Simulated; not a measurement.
**TbAs (rocksalt structure)**

Level of theory: DFT, PBE, scalar-relativistic, collinear spin; plane waves to 420 eV with PAW datasets, Γ-centred 10×10×5 mesh, 0.05 eV Gaussian smearing. The datasets are the program's generated set soft_2.

```cif
data_structure
_symmetry_space_group_name_H-M 'P 1'
_symmetry_Int_Tables_number 1
_cell_length_a 4.1467
_cell_length_b 4.1467
_cell_length_c 8.2935
_cell_angle_alpha 60.000
_cell_angle_beta 60.000
_cell_angle_gamma 60.000
_cell_volume 100.84
loop_
_atom_site_label
_atom_site_type_symbol
_atom_site_fract_x
_atom_site_fract_y
_atom_site_fract_z
_atom_site_occupancy
Tb1 Tb 0.50000 0.50000 0.25000 1
As1 As 0.00000 0.00000 0.00000 1
Tb2 Tb 0.50000 0.50000 0.75000 1
As2 As 0.00000 0.00000 0.50000 1
```

The start was a prototype's sites filled with these elements; the Crystallography Open Database holds the compound in this structure.

Magnetic state: antiferromagnetic, site spin moments Tb 5.87, -5.87 μB.

Path: Γ–X–U | K–Γ–L–W–X, with Γ = (0.000, 0.000, 0.000), X = (0.500, 0.000, 1.000), U = (0.625, 0.250, 1.250), K = (0.375, 0.375, 1.500), L = (0.500, 0.500, 1.000), W = (0.500, 0.250, 1.500) in reciprocal vectors of the calculation's cell.

The run's cell is 2 times the crystal's primitive cell, to hold the magnetic order, so the bands are folded.

Problem. Is it a metal or an insulator, and if it has a gap, where are the band edges on this path?

Solution. A semimetal or zero-gap crystal: the filled and empty bands only touch or barely overlap.

Bands as a text map, energy in eV from the Fermi level (dashes), each leg drawn with the same width, + spin up, o spin down, # both:
```
  4.86 |    # #   ########   ##    ####  #  ##   # ###  
  4.57 |## ############# ###   ######  ##    #    #  ###
  4.29 |########## #    ###  ######   ##################
  4.00 | # #  # ####   # ###### #    ## # ############# 
  3.71 | ########## ## ####   # #    ######     #  # ###
  3.43 |# # ##     ####  # #   # #  ##    ##  ## ####   
  3.14 | ####            ## ##      #       #####       
  2.86 |  ##                ###    ##           #       
  2.57 |##                 #  ### ##         #   #      
  2.29 | #             ##   ##    #                     
  2.00 |                    ### ## #        #     #     
  1.71 |##            ###     ###          #            
  1.43 |#           ##     #   #    #              #    
  1.14 | ##      ###     #    # #    #   ##         ##  
  0.86 |################################################
  0.57 | ############### #####   ##########        #####
  0.29 |   ##################     ######################
  0.00 |################################################
 -0.29 |###   ##             #####     #               #
 -0.57 | # #######       ##  #   ##   ###             ##
 -0.86 |        #####    # ###      ###  #           #  
 -1.14 |          #  ####  ##      # #    #         #   
 -1.43 |  #        #   ##  ##     ###      ##      #    
 -1.71 |################ ##  #####  ####################
 -2.00 |           #### ##  #    ###      ########      
 -2.29 |   #   #########           # #####    #  #######
 -2.57 |      #       ## ###        #     #  #          
 -2.86 |    ##          #  #               ##           
        Γ      X      UK       Γ       L       W       X
```

Formal charges Tb³⁺, As³⁻ leave Tb³⁺ with an open 4f⁸ shell. The run still finds no gap: within 0.1 eV of the Fermi level the projected states are 97 % Tb 4f.

It ran for 2 min on 2 threads of AMD EPYC 7R43 64-Core Processor (Zen 3) (shared host), peak memory 1.7 GiB.

Semilocal functionals without a Hubbard U often give a metal, as here, for f-electron compounds that are insulators. These numbers lack spin–orbit coupling. The run wasn't fully tested for a lower electronic state. Site moments are of spin, integrated over atomic spheres.

A lower state of the open shells can't be excluded, and forces and pressures are less sure for it.
